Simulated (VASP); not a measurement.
# Ni (Im-3m) in VASP: notebook, part 2 of 2

VASP 6.6.1. The steps go on from the part before.

## Step 4: Relaxation of cell and atoms, PBEsol, collinear spin, ferromagnetic start

INCAR

```
  PREC = Accurate
  ENCUT = 580
  EDIFF = 1E-7
  ISMEAR = 0
  SIGMA = 0.1
  LREAL = F
  LASPH = T
  NELM = 100
  ALGO = Normal
  ISIF = 3
  LWAVE = F
  LCHARG = F
  ISPIN = 2
  MAGMOM = 1
  LORBIT = 11
  LMAXMIX = 4
  GGA = PS
  IBRION = 2
  NSW = 90
  EDIFFG = -0.005
```

KPOINTS

```
Automatic mesh
0
Gamma
  20 20 20
```

POSCAR

```
Ni
1.0
   -1.3967612200      1.3967612200      1.3967612200
    1.3967612200     -1.3967612200      1.3967612200
    1.3967612200      1.3967612200     -1.3967612200
Ni
1
Direct
    0.0000000000      0.0000000000      0.0000000000
```

Potentials or basis: VASP PAW PBE potentials, release 64 (Ni).

Launch:

```bash
$ cat potpaw_PBE.64/Ni/POTCAR > POTCAR
$ mpirun -np 1 vasp_std > vasp.out
```

OUTCAR:

```text
PREC = Accurate
   ENCUT = 580
   EDIFF = 1E-7
   ISMEAR = 0
   LREAL = F
   LASPH = T
   NELM = 100
   ISIF = 3
   ISPIN = 2
   LORBIT = 11
   GGA = PS
   IBRION = 2
   NSW = 90
   EDIFFG = -0.005

 ion  position               nearest neighbor table
   1  0.000  0.000  0.000-

  LATTYP: Found a body centered cubic cell.
 ALAT       =     2.7935224400

  Lattice vectors:

 A1 = (  -1.3967612200,   1.3967612200,   1.3967612200)
 A2 = (   1.3967612200,  -1.3967612200,   1.3967612200)
 A3 = (   1.3967612200,   1.3967612200,  -1.3967612200)

Analysis of symmetry for initial positions (statically):
=====================================================================
 Subroutine PRICEL returns:
 Original cell was already a primitive cell.

[... 893 lines left out ...]

 number of electron      10.0000005 magnetization       0.5378532

 Free energy of the ion-electron system (eV)
  ---------------------------------------------------
  ext. energy  EPLUGINS =         0.00000000
  ---------------------------------------------------
  free energy    TOTEN  =        -6.03749336 eV

  energy without entropy =       -6.02980823  energy(sigma->0) =       -6.03365079

 E-fermi :   9.6167     XC(G=0): -13.6648

 val. band max:        9.6114342737   @ k =  -0.3000   0.4000   0.1000
 cond. band min:       9.6182486385   @ k =   0.2000   0.1000   0.1000
 fundamental gap:      0.0068143649
 Fermi energy:         9.6166751239

 spin component 1

 k-point     1 :       0.0000    0.0000    0.0000
  band No.  band energies     occupation
      1       0.4133      1.00000
      2       7.2396      1.00000
      3       7.2396      1.00000
      4       7.2396      1.00000
      5       8.7391      1.00000
      6       8.7391      1.00000
      7      36.4619      0.00000
      8      36.4619      0.00000
      9      36.4619      0.00000
     10      41.6210      0.00000
[... 643 lines left out ...]
  FREE ENERGIE OF THE ION-ELECTRON SYSTEM (eV)
  ---------------------------------------------------
  free  energy   TOTEN  =        -6.0374933610 eV

  energy  without entropy=       -6.0298082279  energy(sigma->0) =       -6.03365079

 reached required accuracy - stopping structural energy minimisation

 total charge

# of ion       s       p       d       tot
------------------------------------------
    1        0.511   0.529   8.350   9.390

 magnetization (x)

# of ion       s       p       d       tot
------------------------------------------
    1       -0.004  -0.015   0.560   0.541
```

OSZICAR:

```text
N       E                     dE             d eps       ncg     rms          rms(c)
DAV:   1     0.284625519272E+02    0.28463E+02   -0.51397E+03 10416   0.141E+03
DAV:   2    -0.638466633115E+01   -0.34847E+02   -0.33317E+02 10402   0.179E+02
[... 27 lines left out ...]
DAV:   4    -0.603813923125E+01    0.56895E-02   -0.45689E-03 11778   0.610E-01    0.382E-01
DAV:   5    -0.603749087433E+01    0.64836E-03   -0.23860E-03 13172   0.387E-01    0.107E-01
DAV:   6    -0.603748297201E+01    0.79023E-05   -0.13948E-05 11702   0.401E-02    0.701E-02
DAV:   7    -0.603749323142E+01   -0.10259E-04   -0.10531E-05 11698   0.492E-02    0.817E-03
DAV:   8    -0.603749337632E+01   -0.14489E-06   -0.42546E-07 10778   0.698E-03    0.121E-03
DAV:   9    -0.603749336104E+01    0.15274E-07   -0.22838E-08  5262   0.144E-03
   3 F= -.60374934E+01 E0= -.60336508E+01  d E =-.117091E-01  mag=     0.5377
```

Wall time 84 s (1 thread of Intel Xeon Platinum 8488C (Sapphire Rapids), shared host); peak memory 0.18 GiB.

What came out:

```
Free energy                                           : -6.0375 eV
Relaxed volume                                        : 10.46 Å³/atom
Relaxed cell                                          : a = 2.386 Å, b = 2.386 Å, c = 2.386 Å, α = 109.47°, β = 109.47°, γ = 109.47°
Space group after relaxing (to 0.05 Å)                : Im-3m (No. 229)
Energy gained by relaxing                             : 11.7 meV/atom
Ionic steps                                           : 3
Pressure after relaxing                               : 0.0 GPa
Band gap on the k mesh                                : none (metal or under the smearing width)
Net moment                                            : 0.54 μB per cell
Site moments                                          : Ni +0.54 μB
Valence electrons inside the program's atomic spheres : Ni 9.39
```

The path:
```csv
step,energy change (eV),largest force (eV/Å),pressure (GPa),volume (Å³)
1,0.0000,0.0000,-8.17,10.90
2,0.0002,0.0000,9.65,10.05
3,-0.0117,0.0000,-0.04,10.46
```

Final structure:
```
Ni
1.0
    -1.37775    1.37775    1.37775
     1.37775   -1.37775    1.37775
     1.37775    1.37775   -1.37775
Ni
1
Direct
  0.00000 0.00000 0.00000
```

Caveat: the PAW data sets were made with another functional, which shifts forces and pressure a little.

## Step 5: Relaxation of cell and atoms, RPBE, collinear spin, ferromagnetic start

Edit INCAR of step 4 so:

```diff
@@ -1,3 +1,3 @@
   PREC = Accurate
-  ENCUT = 580
+  ENCUT = 600
   EDIFF = 1E-7
@@ -16,3 +16,3 @@
   LMAXMIX = 4
-  GGA = PS
+  GGA = RP
   IBRION = 2
```

KPOINTS is that of step 4.

POSCAR is that of step 4.

Launch:

```bash
$ cat potpaw_PBE.64/Ni/POTCAR > POTCAR
$ mpirun -np 1 vasp_std > vasp.out
```

Run time: 90 s. Hardware: 1 thread of Intel Xeon Platinum 8488C (Sapphire Rapids), shared host; peak memory 0.18 GiB.

Results (log left out):

* Free energy: -4.8655 eV
* Relaxed volume: 11.32 Å³/atom
* Relaxed cell: a = 2.450 Å, b = 2.450 Å, c = 2.450 Å, α = 109.47°, β = 109.47°, γ = 109.47°
* Space group after relaxing (to 0.05 Å): Im-3m (No. 229)
* Energy gained by relaxing: 9.1 meV/atom
* Ionic steps: 3
* Pressure after relaxing: 0.0 GPa
* Band gap on the k mesh: none (metal or under the smearing width)
* Net moment: 0.58 μB per cell
* Site moments: Ni +0.60 μB
* Valence electrons inside the program's atomic spheres: Ni 9.24

The path:
| step | energy change (eV) | largest force (eV/Å) | pressure (GPa) | volume (Å³) |
| --- | --- | --- | --- | --- |
| 1 | 0.0000 | 0.0000 | 7.17 | 10.90 |
| 2 | -0.0032 | 0.0000 | -4.98 | 11.69 |
| 3 | -0.0091 | 0.0000 | 0.01 | 11.32 |

Final structure:
```
Ni
1.0
    -1.41466    1.41466    1.41466
     1.41466   -1.41466    1.41466
     1.41466    1.41466   -1.41466
Ni
1
Cartesian
  0.0000 0.0000 0.0000
```

Levels at points of the mesh, in eV from the Fermi level:
Spin up:
| k point | band 3 | band 4 | band 5 | band 6 | band 7 | band 8 |
| --- | --- | --- | --- | --- | --- | --- |
| (0.00, 0.00, 0.00) | -2.23 | -2.23 | -0.87 | -0.87 | 26.00 | 26.00 |
| (0.50, 0.00, 0.00) | -0.96 | -0.73 | -0.14 | 0.33 | 6.19 | 18.74 |
| (0.50, 0.50, 0.50) | -0.34 | -0.34 | -0.34 | 9.57 | 9.57 | 9.57 |
Spin down:
```
           k point  band 3  band 4  band 5  band 6  band 7  band 8
(0.00, 0.00, 0.00)   -1.49   -1.49   -0.37   -0.37   25.86   25.86
(0.50, 0.00, 0.00)   -0.37   -0.22    0.26    0.71    6.54   18.64
(0.50, 0.50, 0.50)    0.49    0.49    0.49    9.58    9.58    9.58
```

Caveat: the PAW data sets were made with another functional, which shifts forces and pressure a little.

## Step 6: Relaxation of cell and atoms, PBEsol

Edit INCAR of step 5 so:

```diff
@@ -12,7 +12,3 @@
   LCHARG = F
-  ISPIN = 2
-  MAGMOM = 1
-  LORBIT = 11
-  LMAXMIX = 4
-  GGA = RP
+  GGA = PS
   IBRION = 2
```

KPOINTS is that of step 5.

POSCAR is that of step 5.

Potentials or basis: VASP PAW PBE potentials, release 64 (Ni).

Launch:

```bash
$ cat potpaw_PBE.64/Ni/POTCAR > POTCAR
$ mpirun -np 1 vasp_std > vasp.out
```

Run time: 55 s. Hardware: 1 thread of Intel Xeon Platinum 8488C (Sapphire Rapids), shared host; peak memory 0.16 GiB.

It converged, with:

* Free energy: -6.0311 eV
* Relaxed volume: 10.37 Å³/atom
* Relaxed cell: a = 2.380 Å, b = 2.380 Å, c = 2.380 Å, α = 109.47°, β = 109.47°, γ = 109.47°
* Space group after relaxing (to 0.05 Å): Im-3m (No. 229)
* Energy gained by relaxing: 17.4 meV/atom
* Ionic steps: 6
* Pressure after relaxing: 0.0 GPa
* Band gap on the k mesh: none (metal or under the smearing width)

Step by step:
```csv
step,energy change (eV),largest force (eV/Å),pressure (GPa),volume (Å³)
1,0.0000,0.0000,-9.99,10.90
2,0.0022,0.0000,12.99,9.86
3,-0.0173,0.0000,-0.09,10.38
4,-0.0173,0.0000,0.14,10.37
5,-0.0173,0.0000,-0.12,10.38
6,-0.0174,0.0000,0.01,10.37
```

Final structure:
```
Ni
1.0
    -1.37381    1.37381    1.37381
     1.37381   -1.37381    1.37381
     1.37381    1.37381   -1.37381
Ni
1
Cartesian
  0.0000 0.0000 0.0000
```

Levels at points of the mesh, in eV from the Fermi level:
```tsv
k point	band 3	band 4	band 5	band 6	band 7	band 8
(0.00, 0.00, 0.00)	-2.02	-2.02	-0.57	-0.57	26.98	26.98
(0.50, 0.00, 0.00)	-0.63	-0.40	0.25	0.44	7.09	19.58
(0.50, 0.50, 0.50)	0.20	0.20	0.20	10.13	10.13	10.13
```

Caveat: the PAW data sets were made with another functional, which shifts forces and pressure a little; the run has no spin polarisation. Spin polarisation is off, so any magnetic state and its effect on volume and gap are missing.

## Step 7: The runs side by side

| task | level | spin | cell | k mesh | cutoff (eV) | mesh quality | gap on the mesh (eV) | pressure (GPa) | moment (μB) | relaxed volume (Å³/atom) |
| --- | --- | --- | --- | --- | --- | --- | --- | --- | --- | --- |
| relaxation of cell and atoms | PBEsol | collinear, ferromagnetic start | relaxed | 8 × 8 × 8 | 600 | coarse | none | -0.1 | 0.54 | 10.48 |
| single point | PBEsol | collinear, ferromagnetic start | as given | 20 × 20 × 20 | 520 | not flagged | none | -8.1 | 0.56 | - |
| relaxation of cell and atoms | PBEsol | collinear, ferromagnetic start | relaxed | 20 × 20 × 20 | 580 | not flagged | none | 0.0 | 0.54 | 10.46 |
| relaxation of cell and atoms | RPBE | collinear, ferromagnetic start | relaxed | 20 × 20 × 20 | 600 | not flagged | none | 0.0 | 0.58 | 11.32 |
| relaxation of cell and atoms | PBEsol | off | relaxed | 20 × 20 × 20 | 600 | not flagged | none | 0.0 | - | 10.37 |

Alike in all rows: potentials or basis VASP PAW PBE potentials, release 64 (Ni); smearing gaussian 0.1 eV.

Caveats: some runs use coarse meshes; the PAW data sets were made with another functional, which shifts forces and pressure a little.

Absolute energies hang on the potentials; compare differences alone.
